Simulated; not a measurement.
**Computed properties of AlGaO3 (β-Ga2O3 sites, Cm)**

All numbers come from a plane-wave code. Simulation only: non-magnetic, and no claim that this is the phase found in nature.

A 10-atom cell of AlGaO3 built on β-Ga2O3 (relaxed group Cm), relaxed with r2SCAN. The symmetry is Cm (No. 8, monoclinic); a = 12.056 Å, b = 2.972 Å, c = 5.710 Å, β = 103.8° in the conventional setting, 9.94 Å³ an atom. Around Ga lie 6 O at 1.92–2.04 Å; around Al lie 6 O at 1.85–2.03 Å; around Ga lie 4 O at 1.82–1.86 Å; around Al lie 4 O at 1.77–1.81 Å; around O lie 2 Al at 1.78 Å and 1 Ga at 1.96 Å; around O lie 2 Ga at 1.82 Å and 1 Al at 1.85 Å; around O lie 3 Ga at 1.86–2.04 Å and 1 Al at 1.93 Å; around O lie 3 Al at 1.81–2.03 Å and 1 Ga at 2.03 Å (further sites aren't listed).

Band edges at fixed r2SCAN geometry:

| level | k mesh | gap (eV) | kind | edges | least direct gap (eV) |
| --- | --- | --- | --- | --- | --- |
| PBE | 8×8×6 | 3.28 | indirect | M₂–D (0.20) → Γ | 3.43 |
| PBE+SOC | 8×8×6 | 3.28 | indirect | (0.448, -0.458, -1/2) → Γ | 3.43 |
| r2SCAN | 8×8×6 | 3.97 | indirect | (0.448, -0.458, -1/2) → Γ | 4.13 |
| HSE06 | 6×6×4 | 5.10 | indirect | (0.448, -0.458, -1/2) → Γ | 5.26 |
| PBE0 | 6×6×4 | 5.84 | indirect | (0.448, -0.458, -1/2) → Γ | 5.99 |

PBE: smearing of 0.02 eV; the others have fixed occupations.
Wave cutoffs: 420 eV, 500 eV (r2SCAN).
Points off the special ones are mesh points or PBE's searched band edges, reused at the other levels.

With HSE06 the valence top lies at k = (0.448, -0.458, -1/2) and the conduction bottom at Γ, 5.10 eV higher; the smallest vertical gap, at Γ, is 5.26 eV. Spin-orbit coupling changes the PBE gap by -0.001 eV, to 3.28 eV.

r2SCAN covers 38 % of the step from PBE to HSE06, while HSE06 needs about 13 times r2SCAN's rough cost (on a coarser mesh). Spin-orbit coupling moves the least or the direct gap by up to 0.01 eV, so it can be left out where a tenth of an eV counts. All these functionals give a gap of the same kind, indirect.

Only the levels marked +SOC include spin-orbit coupling.

Coordinates of k points refer to the reciprocal vectors of the primitive cell of the runs.

Cost: 7 timed runs behind this (inputs of 10 atoms) took 5.2 s to 2.4 min of wall time each (median 31 s), on 4 threads of AMD EPYC 9R45 (Zen 5). For example: PBE band structure, 5.2 s; r2SCAN single point, 11 s; PBE relaxation, 23 s; r2SCAN relaxation, 36 s; PBE0 single point, 2.4 min; HSE06 single point, 2.4 min. Launch command: `dft run input.yaml --threads 4 --pin off --max-ram 6451MiB --backend cpu --events-out ev --progress --plain --runs-dir out`. The times give a sense of scale, and aren't a controlled comparison. The hosts were shared, so the times are rough. The program was a development build.
